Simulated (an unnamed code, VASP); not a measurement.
**CuH5: VASP beside the unnamed code**

```xyz
6
Lattice="0.0000 2.9589 2.9589 2.9589 0.0000 2.9589 2.9589 2.9589 0.0000" Properties=species:S:1:pos:R:3 pbc="T T T"
Cu    0.0000    0.0000    0.0000
H     3.6986    2.2192    2.2192
H     3.6986    3.6986    3.6986
H     2.2192    3.6986    2.2192
H     2.2192    2.2192    3.6986
H     1.4795    1.4795    1.4795
```

Change from the starting cell: species swapped into the Be5Au type (F-43m, No. 216).

Alike in both runs: task relaxation of cell and atoms; functional PBE; k mesh 6 × 6 × 6; occupations gaussian, width 0.1 eV; no spin polarisation.

|  | VASP | unnamed code |
| --- | --- | --- |
| version | VASP 6.6.1 | unnamed code |
| potentials or method | VASP PAW PBE potentials, release 64 (Cu, H) | scalar-relativistic, plane waves, PAW |
| plane-wave cutoff (eV) | 600 | 420 |
| valence electrons in the cell | 16 | 24 |

```tsv
	VASP	unnamed code	unnamed code less VASP
gap on the k mesh at the Fermi level, each at its own relaxed structure (eV)	none	none	-
relaxed volume (Å³/atom)	4.78	4.79	+0.015
relaxed cell length with the largest relative difference (Å)	3.435	3.439	+0.0035
energy change over the relaxation (meV/atom)	-432	-434	-1.6
```

A gap of «none» marks a metal or a gap that the smearing closes. The two sets of potentials don't hold the same shells in valence.

Caveats: the volume moved by over 15 % (VASP).

How long it took:

|  | VASP | unnamed code |
| --- | --- | --- |
| wall time | not given | 15 s |
| run on | 1 core | 1 thread |
| processor | Intel Xeon Platinum 8259CL (Skylake/Cascade Lake) | Arm Neoverse V1 |
| launch command | `mpirun -np 1 vasp_std > vasp.out` | `dft run input.yaml --threads 1 --pin off --max-ram 2048MiB --backend cpu --events-out ev --progress --plain --runs-dir out` |

Each run was timed once on a shared host, so it is rough. The unnamed code's time covers its whole relaxation, of 9 steps. The unnamed code was a development build.
